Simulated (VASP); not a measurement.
# Si (Fd-3m) in VASP: band structure with PBEsol

Aim: the band structure of Si with PBEsol.

Program: VASP 6.6.1. These are calculated values, not measurements. Logs are shortened: lines on timing, memory, paths and dates and some standing lists are left out, and cuts for length are marked.

### 1 The crystal as given

Symmetry: Fd-3m, No. 227, cubic system. The conventional cell has a = 5.436 Å, b = 5.436 Å, c = 5.436 Å, α = 90.00°, β = 90.00°, γ = 90.00°. Si (site symmetry -43m) has 4 Si at 2.35 Å as nearest neighbours.

The cell was built by a generator and needn't be a form met in nature.

### 2 Band structure, PBEsol

File INCAR:

```
PREC = Accurate ; ENCUT = 520
EDIFF = 1E-6 ; ISMEAR = 0
SIGMA = 0.03 ; LREAL = F
LASPH = T ; NELM = 80
ALGO = Normal ; ISIF = 2
LWAVE = F ; LCHARG = F
GGA = PS ; NBANDS = 11
ICORELEVEL = 1
```

File KPOINTS:

```
regular mesh
0
Gamma
  12 12 12
```

File POSCAR:

```
Si                                      
1.0
    0.0000000000      2.7178434715      2.7178434715
    2.7178434715      0.0000000000      2.7178434715
    2.7178434715      2.7178434715      0.0000000000
  Si            
     2
Direct
     0.0000000000000000    0.0000000000000000    0.0000000000000000
     0.2500000000000000    0.2500000000000000    0.2500000000000000
```

File KPOINTS_OPT:

```
explicit points
159
Reciprocal
 0.0000000000  0.0000000000  0.0000000000 1
 0.0357142857  0.0000000000  0.0357142857 1
 0.0714285714  0.0000000000  0.0714285714 1
 0.1071428571  0.0000000000  0.1071428571 1
 0.1428571429  0.0000000000  0.1428571429 1
 0.1785714286  0.0000000000  0.1785714286 1
[... 151 lines left out ...]
 0.4250000000  0.0000000000  0.4250000000 1
 0.4500000000  0.0000000000  0.4500000000 1
```

Potentials or basis: VASP PAW PBE potentials, release 64 (Si).

Started as:

```
$ cat potpaw_PBE.64/Si/POTCAR > POTCAR
$ mpirun -np 1 vasp_std > vasp.out
```

OUTCAR:

```text
PREC = Accurate
   ENCUT = 520
   EDIFF = 1E-6
   ISMEAR = 0
   LREAL = F
   LASPH = T
   NELM = 80
   ISIF = 2
   GGA = PS

 ion  position               nearest neighbor table
   1  0.000  0.000  0.000-   2 2.35   2 2.35   2 2.35   2 2.35
   2  0.250  0.250  0.250-   1 2.35   1 2.35   1 2.35   1 2.35

  LATTYP: Found a face centered cubic cell.
 ALAT       =     5.4356869430

  Lattice vectors:

 A1 = (   0.0000000000,   2.7178434715,   2.7178434715)
 A2 = (   2.7178434715,   0.0000000000,   2.7178434715)
 A3 = (   2.7178434715,   2.7178434715,   0.0000000000)

Analysis of symmetry for initial positions (statically):
=====================================================================
 Subroutine PRICEL returns:
 Original cell was already a primitive cell.

 Routine SETGRP: Setting up the symmetry group for a
 face centered cubic supercell.

 Subroutine GETGRP returns: Found 48 space group operations
 (whereof 24 operations were pure point group operations)
 out of a pool of 48 trial point group operations.

The static configuration has the point symmetry T_d .
 The point group associated with its full space group is O_h .

Analysis of symmetry for dynamics (positions and initial velocities):
=====================================================================
 Subroutine PRICEL returns:
 Original cell was already a primitive cell.

 Routine SETGRP: Setting up the symmetry group for a
 face centered cubic supercell.

 Subroutine GETGRP returns: Found 48 space group operations
 (whereof 24 operations were pure point group operations)
 out of a pool of 48 trial point group operations.

The dynamic configuration has the point symmetry T_d .
 The point group associated with its full space group is O_h .

 Subroutine INISYM returns: Found 48 space group operations
 (whereof 24 operations are pure point group operations),
 and found     1 'primitive' translations

----------------------------------------------------------------------------------------

                                     Primitive cell

  volume of cell :      40.1516

  direct lattice vectors                    reciprocal lattice vectors
     0.000000000  2.717843472  2.717843472    -0.183969388  0.183969388  0.183969388
     2.717843472  0.000000000  2.717843472     0.183969388 -0.183969388  0.183969388
     2.717843472  2.717843472  0.000000000     0.183969388  0.183969388 -0.183969388

  length of vectors
     3.843611098  3.843611098  3.843611098     0.318644327  0.318644327  0.318644327
[... 87 lines left out ...]
   ISIF   =      2    stress and relaxation
   ISYM   =      2    0-nonsym 1-usesym 2-fastsym
   POTIM  = 0.5000    time-step for ionic-motion
   TEBEG  =    0.0;   TEEND  =   0.0 temperature during run
   PSTRESS=    0.0 pullay stress
   NELECT =       8.0000    total number of electrons
   NUPDOWN=      -1.0000    fix difference up-down
   EMIN   =  10.00;   EMAX   =-10.00  energy-range for DOS
   EFERMI =   0.00;   METHOD = LEGACY
   ISMEAR =     0;   SIGMA  =   0.03  broadening in eV -4-tet -1-fermi 0-gaus
   EFERMI_NEDOS =   21; number of points for ismear=-14 and -15
   IALGO  =     38    algorithm
   IMIX   =      4    mixing-type and parameters
     AMIX     =   0.40;   BMIX     =  1.00
     AMIX_MAG =   1.60;   BMIX_MAG =  1.00
  volume/ion in A,a.u.               =      20.08       135.48
  Fermi-wavevector in a.u.,A,eV,Ry     =   0.956174  1.806907 12.439388  0.914269
  Thomas-Fermi vector in A             =   2.085079
   LORBIT       =      0    0 simple, 1 ext, 2 COOP (PROOUT), +10 PAW based schemes
   GGA     = PS    functional components
   LHFCALC =     F    Hartree Fock is set to
   AEXX    =    0.0000 exact exchange contribution
   IVDW    =     0    specifies the selected vdW correction
   LEPSILON=     F    determine dielectric tensor
   LRPA    =     F    only Hartree local field effects (RPA)
 non-spin polarized calculation
 Gauss-broadening in eV      SIGMA  =   0.03
  energy-cutoff  :      520.00
  volume of cell :       40.15
 maximum number of plane-waves:      1106
 NGX is ok and might be reduce to    30
   NGX = 15   NGY = 15   NGZ = 15

 number of electron       8.0000001 magnetization

 Free energy of the ion-electron system (eV)
  ---------------------------------------------------
  ext. energy  EPLUGINS =         0.00000000
  ---------------------------------------------------
  free energy    TOTEN  =       -11.49325898 eV

  energy without entropy =      -11.49325898  energy(sigma->0) =      -11.49325898

 the core state eigenenergies are
   1-  1s  -1773.9798  2s   -127.9892  2p    -84.0130
   2-  1s  -1773.9798  2s   -127.9892  2p    -84.0130

 E-fermi :   5.9222     XC(G=0):  -9.5432

 val. band max:        5.7618518213   @ k =   0.0000   0.0000   0.0000
 cond. band min:       6.2233091280   @ k =   0.4167   0.4167   0.0000
 fundamental gap:      0.4614573067
 Fermi energy:         5.9221879144

 k-point     1 :       0.0000    0.0000    0.0000
  band No.  band energies     occupation
      1      -6.2095      2.00000
      2       5.7619      2.00000
      3       5.7619      2.00000
      4       5.7619      2.00000
      5       8.2783      0.00000
      6       8.2783      0.00000
      7       8.2783      0.00000
      8       9.0547      0.00000
      9      13.4490      0.00000
     10      13.4490      0.00000
     11      13.4612      0.00000
[... 309 lines left out ...]
 k-point    24 :      -0.4167    0.1667    0.0000
  band No.  band energies     occupation
      1      -3.5934      2.00000
      2      -1.0284      2.00000
      3       2.7436      2.00000
      4       4.1623      2.00000
      5       7.8608      0.00000
      6       9.7536      0.00000
      7      10.0966      0.00000
      8      13.6450      0.00000
      9      14.2024      0.00000
     10      14.4834      0.00000
     11      16.7687      0.00000

 [... further k-points ...]
[... 5 lines left out ...]
  --------------------------------------------------------------------------------------
  -------------------------------------------------------------------------------------
  Total        0.0009017      0.0009017      0.0009017     -0.0000000      0.0000000     -0.0000000
  in kB        0.0359825      0.0359825      0.0359825     -0.0000000      0.0000000     -0.0000000
  external PRESSURE =       0.0359825 kB  Pullay stress =       0.0000000 kB

 VOLUME and BASIS-vectors are now :
 -----------------------------------------------------------------------------
  energy-cutoff  :      520.00
  volume of cell :       40.15
      direct lattice vectors                 reciprocal lattice vectors
     0.000000000  2.717843472  2.717843472    -0.183969388  0.183969388  0.183969388
     2.717843472  0.000000000  2.717843472     0.183969388 -0.183969388  0.183969388
     2.717843472  2.717843472  0.000000000     0.183969388  0.183969388 -0.183969388

 POSITION                                       TOTAL-FORCE (eV/Angst)
 -----------------------------------------------------------------------------------
      0.00000      0.00000      0.00000        -0.000000     -0.000000     -0.000000
      1.35892      1.35892      1.35892         0.000000      0.000000      0.000000
 -----------------------------------------------------------------------------------
    total drift:                               -0.000000     -0.000000     -0.000000

  FREE ENERGIE OF THE ION-ELECTRON SYSTEM (eV)
  ---------------------------------------------------
  free  energy   TOTEN  =       -11.4932589834 eV

  energy  without entropy=      -11.4932589834  energy(sigma->0) =      -11.49325898
```

OSZICAR:

```text
N       E                     dE             d eps       ncg     rms          rms(c)
DAV:   1     0.547896078788E+01    0.54790E+01   -0.32312E+03  1584   0.563E+02
DAV:   2    -0.111392315041E+02   -0.16618E+02   -0.15657E+02  2136   0.816E+01
DAV:   3    -0.117102176060E+02   -0.57099E+00   -0.56856E+00  2009   0.127E+01
[... 23 lines left out ...]
DAV:   6     0.236090108405E+03   -0.16124E-04     2062
DAV:   7     0.236090108213E+03   -0.19146E-06     1880
       N       E                     dE             ncg
DAV:   1     0.168243109705E+05   -0.38834E+04      330
DAV:   2     0.165914877283E+05   -0.23282E+03      444
DAV:   3     0.165853701206E+05   -0.61176E+01      540
DAV:   4     0.165853517370E+05   -0.18384E-01      390
DAV:   5     0.165853515619E+05   -0.17503E-03      487
DAV:   6     0.165853515598E+05   -0.20866E-05      454
DAV:   7     0.165853515598E+05   -0.15312E-07      495
```

Wall time 37 s (1 thread of Intel Xeon Platinum 8559C (Emerald Rapids), shared host); peak memory 0.18 GiB.

What came out:

| Property | Result |
| --- | --- |
| Free energy | -11.4933 eV |
| Pressure | 0.0 GPa |
| Band gap on the k mesh | 0.46 eV, indirect (least direct gap 2.52 eV) |
| Band gap along the path | 0.46 eV, indirect (least direct gap 2.52 eV) |

Levels at the corners of the path, in eV from the valence-band top:
```tsv
point	band 1	band 2	band 3	band 4	band 5	band 6	band 7	band 8
Γ	-11.97	0.00	0.00	0.00	2.52	2.52	2.52	3.29
X	-7.82	-7.82	-2.87	-2.87	0.59	0.59	10.04	10.04
X	-7.82	-7.82	-2.87	-2.87	0.59	0.59	10.04	10.04
W	-7.65	-7.65	-3.90	-3.90	4.17	4.17	4.94	4.94
W	-7.65	-7.65	-3.90	-3.90	4.17	4.17	4.94	4.94
K	-8.23	-7.23	-4.35	-2.44	1.09	4.04	7.41	7.94
K	-8.23	-7.23	-4.35	-2.44	1.09	4.04	7.41	7.94
Γ	-11.97	0.00	0.00	0.00	2.52	2.52	2.52	3.29
Γ	-11.97	0.00	0.00	0.00	2.52	2.52	2.52	3.29
L	-9.63	-7.00	-1.20	-1.20	1.46	3.27	3.27	7.51
L	-9.63	-7.00	-1.20	-1.20	1.46	3.27	3.27	7.51
U	-8.23	-7.23	-4.35	-2.44	1.09	4.04	7.41	7.94
U	-8.23	-7.23	-4.35	-2.44	1.09	4.04	7.41	7.94
W	-7.65	-7.65	-3.90	-3.90	4.17	4.17	4.94	4.94
W	-7.65	-7.65	-3.90	-3.90	4.17	4.17	4.94	4.94
L	-9.63	-7.00	-1.20	-1.20	1.46	3.27	3.27	7.51
L	-9.63	-7.00	-1.20	-1.20	1.46	3.27	3.27	7.51
K	-8.23	-7.23	-4.35	-2.44	1.09	4.04	7.41	7.94
U	-8.23	-7.23	-4.35	-2.44	1.09	4.04	7.41	7.94
X	-7.82	-7.82	-2.87	-2.87	0.59	0.59	10.04	10.04
```

Core levels (eV, on the scale of the bands):
```csv
atom,levels
1 Si,"1s -1774.0, 2s -128.0, 2p -84.0"
2 Si,"1s -1774.0, 2s -128.0, 2p -84.0"
```

Caveat: the PAW data sets were made with another functional, which shifts forces and pressure a little.
